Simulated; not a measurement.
# Computed properties of SnGeTe₂ (ordering on rocksalt)

All numbers come from an electronic-structure code. All values are calculated for a non-magnetic cell, which may be hypothetical.

SnGeTe₂ as one 4-atom ordering (P4/mmm) on the rocksalt lattice, relaxed with r2SCAN. Around Ge lie 6 Te at 3.09 Å; around Te lie 4 Sn at 3.09 Å and 2 Ge at 3.09 Å; around Sn lie 6 Te at 3.09 Å; around Te lie 4 Ge at 3.09 Å and 2 Sn at 3.09 Å.

Space group P4/mmm (No. 123). a = 4.371 Å, b = 4.371 Å, c = 6.189 Å, α = 90.00°, β = 90.00°, γ = 90.00°
```
atom  site  symmetry       x       y       z
  Ge    1a     4/mmm  0.0000  0.0000  0.0000
  Te    1b     4/mmm  0.0000  0.0000  0.5000
  Sn    1d     4/mmm  0.5000  0.5000  0.5000
  Te    1c     4/mmm  0.5000  0.5000  0.0000
```

On this one geometry the levels give:

| level | k mesh | gap (eV) | kind | edges | least direct gap (eV) | rough cost |
| --- | --- | --- | --- | --- | --- | --- |
| PBE | 6×6×4 | 0 | – | – | – | 17 core-seconds |
| r2SCAN | 6×6×4 | 0.01 | indirect | X–R (0.90) → R | 0.03 | 22 core-seconds |
| HSE06 | 4×4×4 | 0.01 | indirect | R → R–A (0.10) | 0.05 | 6 core-minutes |

All runs use a smearing of 0.02 eV.
Wave cutoffs: 420 eV, 500 eV (r2SCAN).
Points off the special ones are mesh points or PBE's searched band edges, reused at the other levels.
Costs come from shared machines and give only the order; PBE's includes the band path.

HSE06 gives an indirect gap of 0.01 eV, from R to R–A (0.10 of the way from R); the least direct gap is 0.05 eV at R. (With 0.02 eV of smearing so small a gap leaves both edges partly filled, and it could close between the points sampled.) With r2SCAN, at Γ the top three valence levels group as 1+2 from the top, spread over 13 meV.

Direct and least gap lie within 0.04 eV at some levels, so the kind of gap isn't settled.

No spin-orbit coupling is included; it can move band edges with weight on the heavy atoms by tenths of an eV.

The meshes of the hybrids are coarse, so their gaps aren't converged to the digits shown.

The splittings at Γ are without spin-orbit coupling, which regroups them where it is of like size or larger.
